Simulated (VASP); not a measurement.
# CsI in VASP 6.6.1, relaxation

INCAR

```
LREAL = .FALSE.
ISPIN = 2
LCHARG = .FALSE.
ENCUT = 300
SIGMA = 0.02
PREC = Accurate
ISIF = 3
IBRION = 2
ISMEAR = -1
NBANDS = 15
LWAVE = .FALSE.
LASPH = .TRUE.
NELM = 120
NSW = 40
EDIFFG = -5E-3
GGA = PS
MAGMOM = -2 2
EDIFF = 1E-7
```

KPOINTS

```
KPOINTS created by Atomic Simulation Environment
0
Gamma
6 6 6
0 0 0
```

POSCAR

```
Cs I
 1.0000000000000000
     4.6655041020277910    0.0000000000000000   -0.0000000000000000
     0.0000000000000000    4.6655041020277910    0.0000000000000000
    -0.0000000000000000    0.0000000000000000    4.6655041020277910
 Cs  I
   1   1
Cartesian
  0.0000000000000000 -0.0000000000000000 -0.0000000000000000
  2.3327520510138955  2.3327520510138955  2.3327520510138955
```

The recommended PBE PAW datasets give the neutral cell 16 valence electrons.

Command

```
mpirun -np 1 vasp_std
```

Q: How does this run end, and what does it give?

A: It converged. Results: relaxed cell vector lengths 4.508, 4.508, 4.508 Å; relaxed cell volume 91.62 Å³; magnetic moment of the cell 0.00 μB.

OSZICAR

```
N       E                     dE             d eps       ncg     rms          rms(c)
DAV:   1     0.675239927904E+02    0.67524E+02   -0.44082E+03  1200   0.575E+02
DAV:   2     0.349759929172E+00   -0.67174E+02   -0.63009E+02  1678   0.120E+02
DAV:   3    -0.478787656209E+01   -0.51376E+01   -0.51269E+01  1557   0.368E+01
DAV:   4    -0.485229936362E+01   -0.64423E-01   -0.64419E-01  1675   0.513E+00
DAV:   5    -0.485267274253E+01   -0.37338E-03   -0.37338E-03  1578   0.310E-01    0.679E+00
DAV:   6    -0.567853235584E+01   -0.82586E+00   -0.52044E-01  1354   0.439E+00    0.222E+00
DAV:   7    -0.574583358255E+01   -0.67301E-01   -0.18801E-01  1256   0.237E+00    0.128E+00
DAV:   8    -0.574108112941E+01    0.47525E-02   -0.10978E-02  1529   0.550E-01    0.638E-01
DAV:   9    -0.574150386415E+01   -0.42273E-03   -0.73483E-03  1431   0.460E-01    0.255E-01
DAV:  10    -0.574253495076E+01   -0.10311E-02   -0.17536E-03  1417   0.238E-01    0.109E-01
...
       N       E                     dE             d eps       ncg     rms          rms(c)
DAV:   1    -0.578098941487E+01   -0.34651E-02   -0.55710E-02  1228   0.115E+00    0.255E-01
DAV:   2    -0.577837256810E+01    0.26168E-02   -0.30982E-03  1242   0.280E-01    0.117E-01
DAV:   3    -0.577764284385E+01    0.72972E-03   -0.21312E-03  1214   0.221E-01    0.620E-02
DAV:   4    -0.577764261340E+01    0.23045E-06   -0.27011E-05  1410   0.291E-02    0.618E-02
DAV:   5    -0.577764090122E+01    0.17122E-05   -0.15146E-05  1347   0.200E-02    0.197E-02
DAV:   6    -0.577764067675E+01    0.22447E-06   -0.34206E-06  1298   0.920E-03    0.164E-02
DAV:   7    -0.577764144510E+01   -0.76835E-06   -0.21680E-07  1340   0.252E-03    0.854E-03
DAV:   8    -0.577764137242E+01    0.72683E-07   -0.29675E-08   691   0.114E-03
   4 F= -.57776414E+01 E0= -.57776414E+01  d E =-.347955E-01  mag=    -0.0000
```

```
ionic step  ΔE (meV/atom)  volume (Å³)  largest force (eV/Å)  pressure (GPa)  electronic steps
         1            0.0       101.55                 0.000           -1.01                15
         2          -12.0        96.91                 0.000           -0.62                11
         3          -17.3        92.19                 0.000           -0.07                11
         4          -17.4        91.62                 0.000            0.01                 8
```

On sound settings the PBEsol relaxation ends at 91.88 Å³.

Time and hardware: the VASP run behind this (2 atoms in its input) took 55 s on one MPI rank of Intel Xeon Platinum 8488C. The host was shared with other jobs.
